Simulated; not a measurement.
# Calculated quadrupolar parameters for ZrO₂ at a changed volume

The cell is a refined structure from the COD, relaxed with PBE at fixed cell and then changed (volume scaled by 1.06, ions relaxed).

Space group P2_1/c (No. 14); a = 5.2429, b = 5.3108, c = 5.4140 Å, β = 99.17°.

```
site  Wyckoff  site symmetry       x       y       z
  Zr       4e              1  0.2742  0.0453  0.2112
  O5       4e              1  0.0637  0.3240  0.3536
  O9       4e              1  0.4551  0.7573  0.4708
```

One atom of each set is listed.

The numbers come from a DFT calculation (PBE, plane waves and PAW, scalar-relativistic, 420 eV cutoff, Γ-centred 6×6×6 k-points, Fermi–Dirac smearing 0.02 eV).

C_Q = eQV_zz/h, which is 24.18 MHz for Q = 1 b and V_zz = 10²¹ V/m²; η = (V_xx − V_yy)/V_zz.

91Zr: I = 5/2, Q = -176.0 mb; ¹⁷O: I = 5/2, Q = -25.58 mb. Quadrupole moments are those of Pyykkö's year-2017 table.

| site | atoms | first shell | V_zz (10²¹ V/m²) | η | C_Q (MHz) |
| --- | --- | --- | --- | --- | --- |
| Zr | 4 | 7 O at 2.07–2.36 Å | 5.76 | 0.05 | -24.5 |
| O5 | 4 | 3 Zr at 2.07–2.18 Å | 1.29 | 0.68 | -0.800 |
| O9 | 4 | 4 Zr at 2.17–2.36 Å | 1.13 | 0.81 | -0.697 |

Without spin–orbit coupling (the program notes it for Zr) the gradients can shift by some per cent, and by up to a factor of two, as the program warns. At this changed cell the PBE pressure is -6 GPa.

Run time: the run behind this (12 atoms in its input) took 52 s of wall time on 4 threads of Arm Neoverse V2, with a peak memory of 0.96 GiB. Command: `dft run input.yaml --threads 4 --pin off --max-ram 8192MiB --backend cpu --events-out ev --progress --plain --runs-dir out`. The host was shared, so the time is rough. The program was a development build.
